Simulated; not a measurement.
**Zn5S3O2 (Imm2) at 2 levels of theory**

One geometry, relaxed with PBE; plane waves with PAW potentials, scalar-relativistic. No spin polarisation. Gaps are the least over mesh and band path; pressure is positive in compression.

```cif
data_structure
_symmetry_space_group_name_H-M 'Imm2'
_symmetry_Int_Tables_number 44
_cell_length_a 3.6294
_cell_length_b 18.1778
_cell_length_c 5.0417
_cell_angle_alpha 90.000
_cell_angle_beta 90.000
_cell_angle_gamma 90.000
_cell_volume 332.62
loop_
_atom_site_label
_atom_site_type_symbol
_atom_site_symmetry_multiplicity
_atom_site_Wyckoff_symbol
_atom_site_fract_x
_atom_site_fract_y
_atom_site_fract_z
_atom_site_occupancy
Zn1 Zn 4 d 0.50000 0.18568 0.59636 1
Zn2 Zn 4 d 0.50000 0.40022 0.66891 1
Zn3 Zn 2 b 0.50000 0.00000 0.58871 1
S1 S 4 d 0.50000 0.30108 0.37824 1
S2 S 2 a 0.00000 0.00000 0.87744 1
O1 O 4 d 0.00000 0.40538 0.87342 1
```

```tsv
level	cutoff (eV)	k mesh	gap (eV)	pressure (GPa)
PBE	420	10×10×10	0.70	0.0
```

**Question.** What comes out on the same cell with r2SCAN?

**Answer.**
```csv
level,cutoff (eV),k mesh,gap (eV),pressure (GPa)
r2SCAN,500,10×10×10,1.13,-3.3
```

The cell was found from a structure generator's guess, not taken from experiment.

Wall time of the runs with 10 atoms in the input, where recorded: PBE cell relaxation, 58 s; PBE single point, 89 s; r2SCAN single point, 2.6 min. They ran on 4 threads of AMD EPYC 9B45 (Zen 5). Each time covers all that its run computed. The hosts were shared with other jobs. The program was a development build.
